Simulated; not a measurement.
# Antifluorite Be2C, cell of 3 atoms

What do PBEsol, HSE06 and r²SCAN give for the perfect crystal in this cell, and at what cost?

Method: density functional theory, PAW datasets, plane waves.

**1. The system as built**

3 atoms (1 C, 2 Be); a = 3.048 Å, b = 3.048 Å, c = 3.048 Å, α = 60.00°, β = 60.00°, γ = 60.00°.

The runs, in order: (2) PBEsol single point at a 10×10×10 mesh, on 7 threads of Arm Neoverse-V2; (3) HSE06 single point at a 10×10×10 mesh, on 7 threads of Arm Neoverse-V2; (4) r²SCAN single point at a 10×10×10 mesh, on 7 threads of Arm Neoverse-V2.

Coordinates:

```
C Be
1.0
     0.00000    2.15532    2.15532
     2.15532    0.00000    2.15532
     2.15532    2.15532    0.00000
C Be
1 2
Direct
  0.00000 0.00000 0.00000
  0.25000 0.25000 0.25000
  0.75000 0.75000 0.75000
```

**2. Single point with PBEsol**

Input file in.yaml:

```yaml
crystal:
  lattice:
    - [0.000000, 2.155319, 2.155319]
    - [2.155319, 0.000000, 2.155319]
    - [2.155319, 2.155319, 0.000000]
  atoms:
    - { symbol: C, position: [0.000000, 0.000000, 0.000000] }
    - { symbol: Be, position: [0.250000, 0.250000, 0.250000] }
    - { symbol: Be, position: [0.750000, 0.750000, 0.750000] }
kpoints:
  mp_grid: { grid: [10, 10, 10] }
  band_path: { path: [VBM, CBM], npoints: 2 }
hamiltonian:
  xc: pbesol
scf:
  occupations: { method: fermi_dirac, width: 0.01 }
output:
  forces: true
  eigenvalues: true
  stress: true
  populations: true
```

On the command line:

```sh
> dft run in.yaml --threads 7 --pin off --max-ram 13300MiB --runs-dir r --events-out ev --progress --plain
```

The log of this run was not kept. Its report gave:

| item | value |
| --- | --- |
| plane waves | 387 |
| k points | 47 |
| bands | 8 |
| electrons | 8 |
| SCF iterations | 6 |
| free energy (eV) | -428.1688 |
| E at zero smearing (eV) | -428.1688 |
| Fermi energy (eV) | 10.231 |
| largest force (eV/Å) | 0.000 on atom 1 |
| pressure (GPa) | 0.00 |

Run time: 1.2 s. Hardware: 7 threads of Arm Neoverse-V2, shared host; peak memory 0.42 GiB.

Top filled level 9.692 eV, lowest empty level 10.770 eV: 1.08 eV apart at a 10×10×10 mesh.

Between the zone's band edges, which the band path joins, the gap is 1.078 eV.

**3. Single point with HSE06**

in.yaml, as its differences from that of step 2:

```diff
@@ -13,3 +13,3 @@
 hamiltonian:
-  xc: pbesol
+  xc: hse06
 scf:
@@ -19,3 +19,2 @@
   eigenvalues: true
-  stress: true
   populations: true
```

On the command line:

```sh
> dft run in.yaml --threads 7 --pin off --max-ram 13300MiB --runs-dir r --events-out ev --progress --plain
```

Only the run's report was kept, not its log:

| item | value |
| --- | --- |
| plane waves | 387 |
| k points | 47 |
| bands | 8 |
| electrons | 8 |
| SCF iterations | 9 |
| outer exchange loops | 2 |
| free energy (eV) | -437.5581 |
| E at zero smearing (eV) | -437.5581 |
| Fermi energy (eV) | 10.223 |
| largest force (eV/Å) | 0.000 on atom 1 |

Run time: 3.6 min. Hardware: 7 threads of Arm Neoverse-V2, shared host; peak memory 1.7 GiB.

Top filled level 9.265 eV, lowest empty level 11.181 eV: 1.92 eV apart at a 10×10×10 mesh.

Between the zone's band edges, which the band path joins, the gap is 1.916 eV.

**4. r²SCAN on the same atoms**

in.yaml, as its differences from that of step 3:

```diff
@@ -13,3 +13,3 @@
 hamiltonian:
-  xc: hse06
+  xc: r2scan
 scf:
```

On the command line:

```sh
> dft run in.yaml --threads 7 --pin off --max-ram 13300MiB --runs-dir r --events-out ev --progress --plain
```

The log of this run was not kept. Its report gave:

| item | value |
| --- | --- |
| plane waves | 531 |
| k points | 47 |
| bands | 8 |
| electrons | 8 |
| SCF iterations | 6 |
| free energy (eV) | -439.2076 |
| E at zero smearing (eV) | -439.2076 |
| Fermi energy (eV) | 10.482 |
| largest force (eV/Å) | 0.000 on atom 1 |

It took 0.9 s on 7 threads of Arm Neoverse-V2, shared host; peak memory 0.5 GiB.

Top filled level 9.714 eV, lowest empty level 11.249 eV: 1.54 eV apart at a 10×10×10 mesh.

Between the zone's band edges, which the band path joins, the gap is 1.535 eV.

**5. Outcome**

```
 level                     time  top filled to lowest empty (eV)  gap over the zone (eV)  energy (eV/atom)  pressure (GPa)
PBEsol    1.2 s (7 CPU threads)                             1.08                    1.08         -142.7229            0.00
 HSE06  3.6 min (7 CPU threads)                             1.92                    1.92         -145.8527               -
r²SCAN    0.9 s (7 CPU threads)                             1.54                    1.54         -146.4025               -
```

**In words.** At the same k points, PBEsol gives a spacing 0.84 eV smaller and r²SCAN gives a spacing 0.38 eV smaller than the 1.92 eV of HSE06.
